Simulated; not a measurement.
InP built on the zincblende prototype, relaxed with r2SCAN in a plane-wave code. It is cubic, F-43m (No. 216); conventional cell a = 5.908 Å, 25.77 Å³ an atom. Around In lie 4 P at 2.56 Å; around P lie 4 In at 2.56 Å.

The axes x, y and z are those of this cell:
```xyz
2
Lattice="0.0000 2.9538 2.9538 2.9538 0.0000 2.9538 2.9538 2.9538 0.0000" Properties=species:S:1:pos:R:3 pbc="T T T"
In    0.0000    0.0000    0.0000
P     1.4769    1.4769    1.4769
```

Unstrained: With PBE the gap is 0.586 eV and direct, at Γ. The r2SCAN gap is direct at Γ: 1.026 eV. With HSE06 the gap is 1.357 eV and direct, at Γ. Meshes: PBE 8×8×8, r2SCAN 8×8×8, HSE06 6×6×6. Strains are changes of length per length, and xy shears are angles. After each strain the atoms were relaxed again with r2SCAN within the symmetry that the strain leaves, so tilts or polar shifts that break it weren't tested; points keep the names that they have in the unstrained zone. Calculated for a static, non-magnetic cell.

Problem. Estimate what biaxial -1.33 % in x and y, z held does to the gap.

Solution. PBE: the gap goes from 0.586 to 0.709 eV (+0.123 eV); with r2SCAN the top three valence levels at Γ, degenerate before, become 2+1 from the top over 68 meV. r2SCAN: the gap goes from 1.026 to 1.159 eV (+0.133 eV). HSE06: the gap goes from 1.357 to 1.497 eV (+0.140 eV). The r2SCAN energy rises by 4.3 meV an atom.

Problem. Apply xy shear, engineering strain (angle) +2.54 %. How far does the gap move, against the unstrained cell?

Solution. PBE: the gap goes from 0.586 to 0.496 eV (-0.090 eV); with r2SCAN the top three valence levels at Γ, degenerate before, become 1+1+1 from the top over 166 meV. r2SCAN: the gap goes from 1.026 to 0.930 eV (-0.096 eV). HSE06: the gap goes from 1.357 to 1.261 eV (-0.096 eV). The r2SCAN energy rises by 2.4 meV an atom.

Problem. One strain changed the r2SCAN stress by xx +1.65, yy +1.65, zz +1.65, xy +0.69, xz +0.69, yz +0.69 GPa (compression positive) and the gap by +0.018 eV (PBE), +0.018 eV (r2SCAN), +0.025 eV (HSE06). Which kind of strain was it, and roughly how large?

Solution. Uniaxial -2.29 % along [111], other directions held. The pattern of the stress gives the kind; the size needs the stiffness, so it is an estimate.

Spin-orbit coupling is left out, which matters wherever the heavy atoms make up the band edges.

The meshes of the hybrids are coarse, so their gaps aren't converged to the digits shown.

The splittings at Γ are without spin-orbit coupling, which regroups them where it is of like size or larger.

Wall-clock times with 2 atoms in the input: PBE single point (4 runs), 1.6 to 2.8 s each; r2SCAN single point (4 runs), 3.5 to 5.9 s each; HSE06 single point (4 runs), 38 s to 1.9 min each. They ran on 4 threads of Intel Xeon at 2.5 GHz (Skylake/Cascade Lake), where recorded. Launch command of the longest: `dft run input.yaml --threads 4 --pin off --max-ram 4608MiB --backend cpu --events-out ev --progress --plain --runs-dir out`. Each time covers all that its run computed. Some hosts were shared with other jobs. The program was a development build.
